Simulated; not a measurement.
The calculation used DFT PBE, scalar-relativistic, plane waves, PAW. Settings: cutoff 420 eV, Γ-centred meshes spaced at most about 0.3 Å⁻¹, and about 0.25 Å⁻¹ or finer for metals (2π included), Gaussian smearing. No spin polarisation.

Temperature and zero-point effects are left out.

Two relaxed structures of Ge4MoW:

A.

Space group P4/mmm (No. 123). a = 3.340 Å, b = 3.340 Å, c = 8.288 Å, α = 90.00°, β = 90.00°, γ = 90.00°
| atom | site | symmetry | x | y | z |
| --- | --- | --- | --- | --- | --- |
| Ge | 2g | 4mm | 0.0000 | 0.0000 | 0.6627 |
| Ge | 2h | 4mm | 0.5000 | 0.5000 | 0.1614 |
| Mo | 1a | 4/mmm | 0.0000 | 0.0000 | 0.0000 |
| W | 1d | 4/mmm | 0.5000 | 0.5000 | 0.5000 |

B.

Space group Pmn2_1 (No. 31). a = 3.482 Å, b = 6.419 Å, c = 8.621 Å, α = 90.00°, β = 90.00°, γ = 90.00°
```tsv
atom	site	symmetry	x	y	z
Ge	2a	m..	0.5000	0.8861	0.4594
Ge	2a	m..	0.5000	0.3841	0.0413
Ge	2a	m..	0.5000	0.8120	0.8669
Ge	2a	m..	0.5000	0.3121	0.6321
Mo	2a	m..	0.5000	0.9996	0.1710
W	2a	m..	0.5000	0.5002	0.3295
```

Question: Which form is favoured at zero pressure, and by what margin per atom?

Answer: B is lower, by 25 meV/atom. A has space group P4/mmm (No. 123), 15.4 Å³/atom and no gap on its mesh; B has space group Pmn2_1 (No. 31), 16.1 Å³/atom and no gap. Counting Ge atoms around Mo and W (those within 1.25 times the shortest such distance or 1.15 times the sum of covalent radii, 1.27 where that leaves under three), A has Mo 10, W 10 and B has Mo 9, W 9. B holds Ge–Ge chains (shortest 2.56 Å); in A the shortest Ge–Ge distance is 2.68 Å, near bonding range too. The lower one is the more open, so pressure narrows the difference. In A, Ge on its first site is surrounded by 5 Ge at 2.70–2.77 Å, 4 W at 2.72 Å, 1 Mo at 2.80 Å and 4 Ge at 3.34 Å; Mo is surrounded by 10 Ge at 2.71–2.80 Å and 4 Mo at 3.34 Å; W has 10 Ge at 2.72–2.81 Å and 4 W at 3.34 Å; 1 more site not described. In B, Ge on its first site has 2 Ge at 2.56 Å, 3 Mo at 2.59–2.63 Å, 1 W at 2.72 Å, 2 Ge at 2.72 Å and 1 Ge at 3.11 Å; around Mo lie 8 Ge at 2.59–2.71 Å and 1 Ge at 2.89 Å; around W lie 8 Ge at 2.59–2.72 Å and 1 Ge at 2.87 Å; 3 more sites not described. Both come from invented guesses. Shaken at random and relaxed again, A came back. Shaken at random and relaxed again, B came back. Checks on A: no imaginary mode on a 2×2×1 q mesh.

For metals, differences of a few meV/atom aren't resolved. Spin–orbit coupling, which can matter for W, is left out.
